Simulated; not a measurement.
Method: DFT PBE, scalar-relativistic, plane waves, PAW. Cutoff 420 eV, Γ-centred 6×6×6 mesh (8-atom cell), Gaussian smearing of 0.02 eV, no spin polarisation.

Formation energies are uncorrected and count from the elements' standard states at the same level.

Question: Suggest a trial structure for a cubic semiconductor that holds S and 2 more elements, with a gap near 1.7 eV, a formation energy near −0.79 eV/atom and a density near 4.32 g/cm³, in a cell of 8 atoms.

Answer: Zn₄SeS₃, space group P-43m (No. 215). Around Zn lie 3 S at 2.37 Å and 1 Se at 2.45 Å; Se is surrounded by 4 Zn at 2.45 Å; around S lie 4 Zn at 2.37 Å.

```
Zn Se S
1.0
     5.51558    0.00000    0.00000
     0.00000    5.51558    0.00000
     0.00000    0.00000    5.51558
Zn Se S
4 1 3
Cartesian
  4.1014 4.1014 4.1014
  4.1014 1.4142 1.4142
  1.4142 4.1014 1.4142
  1.4142 1.4142 4.1014
  0.0000 0.0000 0.0000
  2.7578 2.7578 0.0000
  2.7578 0.0000 2.7578
  0.0000 2.7578 2.7578
```

- Volume per atom: 20.97 Å³
- Density: 4.32 g/cm³
- Formation energy: −0.787 eV/atom
- Gap on the 6×6×6 mesh of the 8-atom cell: 1.73 eV

It was reached by relaxing an invented guess, and it needn't be the stable form of this composition. The answer needn't be unique; the calculation gave this one.

Kohn–Sham gaps at this level usually fall short of measured ones. The reference forms of S and Se are held partly by dispersion forces, which this level lacks. A later test with randomly moved atoms came back to the same energy, though modes that don't fit the test's cell weren't probed.

Wall times with 8 atoms in the input, where recorded: PBE single point, 3.5 s; PBE cell relaxation (2 runs), 16 to 32 s each. They ran on one thread of Intel Xeon 6975P-C (Granite Rapids). Launch command: `dft run input.yaml --threads 1 --pin off --max-ram 2560MiB --backend cpu --events-out ev --progress --plain --runs-dir out`. This isn't a like-for-like benchmark. The hosts were shared, so the times are rough. The program was a development build.
